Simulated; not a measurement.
Input

```yaml
crystal:
  lattice:
    - [3.1025165284, 0.0, 0.0]
    - [0.0, 3.1025165284, 0.0]
    - [0.0, 0.0, 3.1025165284]
  atoms:
    - { symbol: Mn, position: [0.0, 0.0, 0.0], spin: 3.839 }
    - { symbol: Mn, position: [0.5, 0.5, 0.5], spin: -3.839 }
hamiltonian:
  xc: r2scan
  pseudopotentials:
    kind: paw
    paw:
      Mn: "pseudopotentials/Mn.paw"
basis:
  ecutwfc: 500
  fft_grid_basis: typed
kpoints:
  mp_grid: { grid: [17, 17, 17], shift: [0, 0, 0] }
magnetization:
  spin_polarized: true
scf:
  occupations: { method: fermi_dirac, width: 0.05 }
```

Output

```
Engine: dft, x86_64-unknown-linux-gnu
Pseudopotentials: kind: paw
Pseudopotential: Mn, paw, valence charge 15, recommended cutoff 500 eV (meta_gga) 
Functional definition: r2SCAN
  parameter k0 = 0.174
  parameter k1 = 0.065
  parameter a1 = 4.9479
  exchange = r2scan_x(k0 = k0, k1 = k1, a1 = a1)
  correlation = r2scan_c
Crystal: 2 atoms, lattice volume = 29.864 Å³
Basis set: ecut = 500 eV, 739 PW (Γ), exchange–correlation on 96×96×96 points (64 copies of the dense FFT grid, shifted against one another)
Bands: 23, of which v1, the nominal top of the filled ones, is band 15 counted from 1 (14 counted from 0)
Symmetry: 48 space group operations
Space group: Pm-3m (ITA 221), of the structure as read, at distance tolerance 3.1e-5 Å
Magnetic group: BNS 221.97 (UNI 1599), of the structure as read, at distance tolerance 3.1e-5 Å
k-points: 165 of 4913
Non-local potential: Mn, projectors of the file, l = 0: 3, l = 1: 2, l = 2: 3, l = 3: 1
PAW form: soft (Blöchl's): semilocal exchange-correlation on the pseudo side does not see the compensation charge
PAW frozen core: Mn, regenerated for the run's functional (the file was generated under x = pbe(κ = 0.804, μ = 0.2195149727645171), c = pbe(β = 0.06672455060314922))
PAW one-centre angular grid: Mn, 590 points (default); XC on 160 Gauss nodes
Initial density: superposition of atomic densities (chi_scale 0.1, normalization cell)
Starting moments: Σ|m| = 7.678 μB on 2 of 2 sites
Starting magnetic order: antiferromagnet; a translation exchanges its spin sublattices: spin-degenerate at every k-point
Initial wavefunctions: pseudopotential atomic-orbital guess
Functional: x = r2scan, c = r2scan; τ floored in thin density (d = 2e-4 eV/Å³)
iter 1 solved again at ethr=2.37e-3 eV; its pass at ethr=3.10e-3 eV (dr2=7.10e-1 eV) is discarded
SCF iter   1: F=—  HF=-7807.794516 eV  |F-HF|=—  |Δ(HF+E_count)|=         —  Δρ=3.08e-2 (↑3.08e-2 ↓3.08e-2)  dr2=8.76e-1  dr2_τ=3.88e-3  dr2_m=3.58e-2  M=0.000 μB ∫|m|=7.640 μB  β_m=0.30  ethr=2.37e-3  ⟨swp⟩=2.0  Hψ=20109  notcnv=0
Mixer restart at iter 1: flushing history
SCF iter   2: F=—  HF=-7807.586887 eV  |F-HF|=—  |Δ(HF+E_count)|=   2.08e-1  Δρ=2.06e-2 (↑2.06e-2 ↓2.06e-2)  dr2=8.54e-2  dr2_τ=3.34e-3  dr2_m=9.41e-2  M=0.000 μB ∫|m|=7.809 μB  β_m=0.30  ethr=2.37e-3  ⟨swp⟩=3.0  Hψ=6750  notcnv=0  κ⁻¹=1.0e0(r=1)
SCF iter   3: F=—  HF=-7807.763734 eV  |F-HF|=—  |Δ(HF+E_count)|=         —  Δρ=2.13e-2 (↑2.13e-2 ↓2.13e-2)  dr2=1.80e-2  dr2_τ=1.72e-3  dr2_m=1.12e-1  M=0.000 μB ∫|m|=7.982 μB  β_m=0.30  ethr=2.85e-4  ⟨swp⟩=2.0  Hψ=6137  notcnv=0  defer=225
Mixer restart at iter 3: flushing history
SCF iter   4: F=—  HF=-7807.863259 eV  |F-HF|=—  |Δ(HF+E_count)|=   9.95e-2  Δρ=1.57e-2 (↑1.57e-2 ↓1.57e-2)  dr2=9.57e-3  dr2_τ=1.03e-3  dr2_m=6.10e-2  M=0.000 μB ∫|m|=8.008 μB  β_m=0.30  ethr=6.01e-5  ⟨swp⟩=2.0  Hψ=6045  notcnv=0  defer=225  κ⁻¹=1.0e0(r=1)
SCF iter   5: F=—  HF=-7808.005786 eV  |F-HF|=—  |Δ(HF+E_count)|=   1.43e-1  Δρ=1.76e-3 (↑1.76e-3 ↓1.76e-3)  dr2=2.38e-3  dr2_τ=3.11e-5  dr2_m=2.64e-4  M=0.000 μB ∫|m|=8.066 μB  β_m=0.30  ethr=3.19e-5  ⟨swp⟩=2.9  Hψ=7775  notcnv=0  defer=225  κ⁻¹=3.0e-3(r=2)
SCF iter   6: F=—  HF=-7808.006310 eV  |F-HF|=—  |Δ(HF+E_count)|=   5.24e-4  Δρ=9.87e-4 (↑9.87e-4 ↓9.87e-4)  dr2=9.63e-5  dr2_τ=4.73e-6  dr2_m=2.18e-4  M=0.000 μB ∫|m|=8.065 μB  β_m=0.30  ethr=7.92e-6  ⟨swp⟩=2.0  Hψ=5959  notcnv=0  defer=225  κ⁻¹=2.3e-4(r=3)
SCF iter   7: F=—  HF=-7808.008657 eV  |F-HF|=—  |Δ(HF+E_count)|=   2.35e-3  Δρ=3.93e-4 (↑3.93e-4 ↓3.93e-4)  dr2=3.86e-5  dr2_τ=6.92e-7  dr2_m=3.02e-5  M=0.000 μB ∫|m|=8.074 μB  β_m=0.30  ethr=3.21e-7  ⟨swp⟩=2.1  Hψ=6181  notcnv=0  defer=225  κ⁻¹=1.3e-4(r=4)
SCF iter   8: F=—  HF=-7808.008985 eV  |F-HF|=—  |Δ(HF+E_count)|=   3.29e-4  Δρ=2.41e-4 (↑2.41e-4 ↓2.41e-4)  dr2=3.14e-6  dr2_τ=4.42e-7  dr2_m=1.38e-5  M=0.000 μB ∫|m|=8.077 μB  β_m=0.30  ethr=1.29e-7  ⟨swp⟩=2.0  Hψ=5507  notcnv=0  defer=225  κ⁻¹=1.7e-5(r=5)
SCF iter   9: F=—  HF=-7808.009085 eV  |F-HF|=—  |Δ(HF+E_count)|=   9.97e-5  Δρ=5.00e-5 (↑5.00e-5 ↓5.00e-5)  dr2=9.00e-7  dr2_τ=1.19e-8  dr2_m=4.47e-7  M=0.000 μB ∫|m|=8.080 μB  β_m=0.30  ethr=1.05e-8  ⟨swp⟩=3.0  Hψ=6893  notcnv=0  defer=225  κ⁻¹=5.7e-6(r=6)
SCF iter  10: F=—  HF=-7808.009089 eV  |F-HF|=—  |Δ(HF+E_count)|=   4.37e-6  Δρ=2.10e-5 (↑2.10e-5 ↓2.10e-5)  dr2=6.02e-8  dr2_τ=3.38e-9  dr2_m=9.53e-8  M=0.000 μB ∫|m|=8.081 μB  β_m=0.30  ethr=3.00e-9  ⟨swp⟩=2.0  Hψ=5519  notcnv=0  defer=225  κ⁻¹=8.4e-8(r=7)
SCF iter  11: F=-7808.009092 eV  HF=-7808.009092 eV  |F-HF|=1.18e-8  |Δ(HF+E_count)|=   2.25e-6  Δρ=5.95e-6 (↑5.95e-6 ↓5.95e-6)  dr2=2.90e-8  dr2_τ=1.82e-10  dr2_m=8.28e-10  M=0.000 μB ∫|m|=8.081 μB  ethr=2.01e-10  ⟨swp⟩=1.5  Hψ=11092  notcnv=0
SCF 1 converged in 11 iterations: F = -7808.009092 eV  dr2 = 2.90e-8
this state was not tested for a lower state beside it, because the mixer in use, unlike msr1, does not test its closes by its own steps (another_mixer; see scf.mixing.algorithm and scf.lower_state_search)
SCF converged after 11 iterations
Magnetization: 0.0000 μB (15.0000 up, 15.0000 down)
Absolute magnetization: 8.0814 μB (∫|ρ↑−ρ↓|)
Spin contamination: 3.7590 ħ² per cell (⟨S²⟩ above its minimum at these occupations)
Per-site moments (μB) at R_I (Å): [(3.8332990193359717, 1.1083289783178958), (-3.8332990193359717, 1.1083289783178958)]
Free energy (F): -7808.009092 eV
Harris-Foulkes:  -7808.009092 eV  (|F-HF|=1.18e-8)
Internal energy: -7807.998728 eV  (E = F + TS)
E sigma→0 (E₀):  -7808.003910 eV
Entropy (-TS):   -0.010364 eV (-5.182 meV/atom)
Fermi energy:    14.880134 eV
--- Per-component energies (eV) ---
  E_band       = -536.105983
  E_kinetic    = 598.384425
  E_local      = -3819.789106  (includes V_loc(G=0)·N_el)
  E_nonlocal   = 494.819077
  E_hartree    = 1560.968871
  E_xc         = -216.837012
  E_vxc        = -319.644143  (∫ρ·V_xc dr)
  E_paw        = -2624.571711  (= ΣΔE_a)
  E_vpaw       = -634.114902  (= ΣTr[D̂ρ^β])
  E_aug_tail   = -0.000009  (compensation charges beyond the density's cutoff)
  E_vtau       = 22.287316  (kinetic-family band-sum trace: ∫τ·v_τ [+ j·A + Jᵃ·Aᵃ] dr)
  E_ewald      = -3800.407178
  E_core_change = -0.566086  (= ΣΔE_core)
  E_smearing   = -0.010364  (= −TS)
  E_closure    = -0.000000  (closes the sum)
  Σ components = -7808.009092   (vs F -7808.009092, Δ=0.00e0)
```

Command:

```sh
dft run input.yaml --threads 1 --pin off --max-ram 3584MiB --backend cpu --events-out ev --progress --plain --runs-dir out
```

On 1 thread of Intel(R) Xeon(R) Platinum 8259CL CPU @ 2.50GHz (Skylake/Cascade Lake) (shared host) this took about 33 s of wall time and 33 s of CPU time.
